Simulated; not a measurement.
# SnSe: a single-point run

Aim: a sound single-point run of SnSe. The structure is shown as the input types it. The cell is built on a prototype (CsCl type) and needn't be the phase found in nature.

Program: an electronic-structure code. Level of theory: density functional or hybrid calculation with the settings of its input, plane waves (as first typed). These are calculated values, not measurements.

4 further runs of the same task are left out: 1 for a known fault of the program, 3 that didn't finish.

## Step 1: Starting point

It takes space group Pm-3m (No. 221, cubic). Conventional cell: a = 3.665 Å, b = 3.665 Å, c = 3.665 Å, α = 90.00°, β = 90.00°, γ = 90.00°. Sn (site symmetry m-3m) has 8 Se at 3.17 Å as nearest neighbours. Around Se (site symmetry m-3m) lie 8 Sn at 3.17 Å.

As a file:

```xyz
2
Lattice="3.6654 0.0000 0.0000 0.0000 3.6654 0.0000 0.0000 0.0000 3.6654" Properties=species:S:1:pos:R:3 pbc="T T T"
Sn    0.0000    0.0000    0.0000
Se    1.8327    1.8327    1.8327
```

## Step 2: The run

Contents of input.yaml:

```yaml
crystal:
  lattice:
    - [3.6653564515, 0.0, 0.0]
    - [0.0, 3.6653564515, 0.0]
    - [0.0, 0.0, 3.6653564515]
  atoms:
    - { symbol: Sn, position: [0.0, 0.0, 0.0] }
    - { symbol: Se, position: [0.5, 0.5, 0.5] }
kpoints:
  mp_grid: { grid: [4, 4, 4] }
hamiltonian:
  xc: hse06
scf:
  occupations: { method: fermi_dirac, width: 0.02 }
  n_extra_bands: 4
  max_iter: 100
output:
  forces: true
  stress: true
  eigenvalues: true
basis:
  ecutwfc: 160
```

Launch:

```sh
> dft run input.yaml --threads 4 --pin off --max-ram 3686MiB --backend cpu --events-out ev --progress --plain --runs-dir out
```

Log, shortened:

```text
Warning: basis.ecutwfc = 160 eV is below the records' recommended 420 eV, and the density's cutoff is lower with it unless basis.ecutrho_ratio is high enough to keep the records' density cutoff: compare with a run at a higher cutoff
Warning: output.stress: scf.convergence.dr2_threshold = 1e-7 eV (the SCF's general default) is looser than the 2e-10 eV advised for a printed stress (1e-10 eV for each atom of the cell: 2). What an SCF threshold leaves in a stress goes as its square root, and in the free energy as the [...]
Warning: output.stress: scf.exx.energy_threshold = 1e-6 eV is looser than the 2e-8 eV advised for a stress under a hybrid functional (1e-8 eV for each atom of the cell: 2). Every SCF of the exchange loop can meet its threshold on dr2 while the loop round them stops early: no threshold on [...]
Warning: RAYON_NUM_THREADS=4 ignored (pool sized by the plan → 4); use --threads N
scf.n_extra_bands = 4 over 15 filled bands (N_el = 30.0): the run solves 19 bands
[...]
Pseudopotentials: kind: paw
Pseudopotential: Sn, paw, valence charge 14, recommended cutoff 420 eV (normal), Sn.paw
Pseudopotential: Se, paw, valence charge 16, recommended cutoff 420 eV (normal), Se.paw
Functional definition: HSE06
[...]
Crystal: 2 atoms, lattice volume = 49.243 Å³
Basis set: ecut = 160 eV, 251 PW (Γ), exchange–correlation on 32×32×32 points (8 copies of the dense FFT grid, shifted against one another)
Bands: 19, of which v1, the nominal top of the filled ones, is band 15 counted from 1 (14 counted from 0)
Symmetry: 48 space group operations
Space group: Pm-3m (ITA 221), of the structure as read, at distance tolerance 3.7e-5 Å
k-points: 10 of 64
[...]
SCF iter   1: F=—  HF=-11461.568327 eV  |F-HF|=—  |Δ(HF+E_count)|=         —  Δρ=1.35e-1  dr2=4.90e0  ethr=1.77e-3  ⟨swp⟩=7.0  Hψ=712  notcnv=0
[...]
Frozen-core exchange: fock
[...]
SCF 2 stopped early in 5 iterations: F = -11459.649672 eV  dr2 = 9.36e-7
hybrid outer 1: dexx = +1.049e-2 eV, tail = 1.03e-4 eV
[...]
Frozen-core exchange: fock
[...]
SCF iter   4: F=-11459.649538 eV  HF=-11459.649538 eV  |F-HF|=1.09e-9  |Δ(HF+E_count)|=   1.59e-8  Δρ=1.16e-6  dr2=1.57e-9  ethr=1.22e-10  ⟨swp⟩=3.1  Hψ=389  notcnv=0
[...]
hybrid outer 2: dexx = +5.284e-7 eV, tail = 1.23e-8 eV, Δε = 8.60e-3 eV (about 1.98e-4 eV left of the loop's levels)
hybrid SCF converged: 2 outer / 9 inner (+8 warm-up), last move |dexx| = 5.28e-7 eV, tail = 1.23e-8 eV
Stability not checked: this state was not tested for a lower state beside it, because the functional holds exact exchange (a hybrid, or Hartree-Fock), whose exchange loop this test does not read (fock_operator; see scf.lower_state_search)
Free energy (F): -11459.649538 eV
Frozen-core exchange: fock
[...]
E sigma→0 (E₀):  -11459.649530 eV
Entropy (-TS):   -0.000017 eV (-0.008 meV/atom)
Fermi energy:    9.775424 eV
[...]
--- Forces (eV/Å), atoms counted from 1 ---
  atom   1  Sn    -0.00000000    -0.00000000    -0.00000000
  atom   2  Se    -0.00000000     0.00000000     0.00000000
[...]
--- Stress (GPa, compression-positive) ---
      -11.568292       0.000000       0.000000
       -0.000000     -11.568292       0.000000
        0.000000       0.000000     -11.568292
  P = ⅓ Tr σ = -11.5683 GPa (-115.683 kbar)
--- Band table (eV; the first three rows and the last of 10) ---
  k-point 0: bands = ["-47.6644", "-47.6644", "-47.6644", "-47.4209", "-47.4209", "-18.2129", "-18.2129", "-18.2129", "-17.6028", "-17.6028", "-5.4472", "2.7959", "7.7544", "7.7544", "7.7544", "15.2332", "15.2332", "16.6099", "16.6099"]
[...]
```

It took 15 s on 4 threads of an x86-64 CPU, shared host; peak memory 0.47 GiB.

## Step 3: Checking the result

This run ends as converged, with warnings (cutoff below recommended, filled band counts differ across k points, stress exchange threshold loose). Its log warns: «basis.ecutwfc = 160 eV is below the records' recommended 420 eV ...»

In the input, basis.ecutwfc is 160. The cutoff lies far under what these potentials need. The potentials' recommended cutoff is 420 eV.

Run again and compare: delete basis.ecutwfc (the default then holds).

## Step 4: A check with that setting changed

Other changes include scf.max_iter.

Edit input.yaml of step 2 so:

```diff
@@ -15,3 +15,2 @@
   n_extra_bands: 4
-  max_iter: 100
 output:
@@ -20,3 +19 @@
   eigenvalues: true
-basis:
-  ecutwfc: 160
```

Launch:

```sh
> dft run input.yaml --threads 4 --pin off --max-ram 3686MiB --backend cpu --events-out ev --progress --plain --runs-dir out
```

The main lines of its log:

```text
[...]
Basis set: ecut = 420 eV, 949 PW (Γ), exchange–correlation on 50×50×50 points (8 copies of the dense FFT grid, shifted against one another)
[...]
k-points: 10 of 64
[...]
SCF iter   1: F=—  HF=-11493.524148 eV  |F-HF|=—  |Δ(HF+E_count)|=         —  Δρ=4.68e-3  dr2=2.33e-2  ethr=1.77e-3  ⟨swp⟩=8.0  Hψ=725  notcnv=0
preconditioner: auto → none  [insulator: Δε(μ)=0.073 eV  Ē_g=17.628 eV  σ=0.020 eV  W_gap=0.65  n_scr=18 (ndim 8)  ℏωp=23.7 eV  f_vac=0.000  D(μ)=2.25/eV (n_scr^D=18)]
SCF iter   2: F=—  HF=-11493.520821 eV  |F-HF|=—  |Δ(HF+E_count)|=   3.33e-3  Δρ=2.41e-3  dr2=6.31e-3  ethr=7.75e-5  ⟨swp⟩=2.8  Hψ=390  notcnv=0
[...]
SCF iter   4: F=—  HF=-11498.983955 eV  |F-HF|=—  |Δ(HF+E_count)|=   2.57e-9  Δρ=7.92e-6  dr2=1.03e-8  ethr=2.14e-10  ⟨swp⟩=3.1  Hψ=431  notcnv=0
SCF iter   5: F=-11498.983955 eV  HF=-11498.983955 eV  |F-HF|=1.97e-9  |Δ(HF+E_count)|=  6.38e-10  Δρ=3.30e-6  dr2=3.41e-9  ethr=3.33e-11  ⟨swp⟩=3.5  Hψ=412  notcnv=0
[...]
Free energy (F): -11498.983955 eV
[...]
E sigma→0 (E₀):  -11498.983953 eV
[...]
Fermi energy:    10.082292 eV
[...]
  P = ⅓ Tr σ = 0.1926 GPa (1.926 kbar)
[...]
```

Wall time 30 s (4 threads of an x86-64 CPU, shared host); peak memory 0.84 GiB.

| run | ending | energy change | pressure (GPa) | gap (eV) | force (eV/Å) | cycles | time |
| --- | --- | --- | --- | --- | --- | --- | --- |
| first try | converged | +19.67 eV/atom | -11.6 | 0.00 | 0.00 | 17 | 15 s |
| second try | converged | 0 | 0.2 | 0.00 | 0.00 | 18 | 30 s |

## Step 5: Results

| quantity | value |
| --- | --- |
| first try | converged, 17 SCF cycles |
| fault in the input | cutoff far too low |
| second try | converged, 18 SCF cycles |
| energy (zero set by the potentials) | -11498.9840 eV |
| pressure | 0.19 GPa |
| gap on the mesh | none (metal on this mesh) |
| largest force | 0.000 eV/Å |

In words: Both runs converge, but the first lies +19.67 eV/atom from the second; on mending, the pressure goes from -11.6 to 0.2 GPa. The second, on usual settings, is the one to trust of the two, though its own convergence isn't tested here.
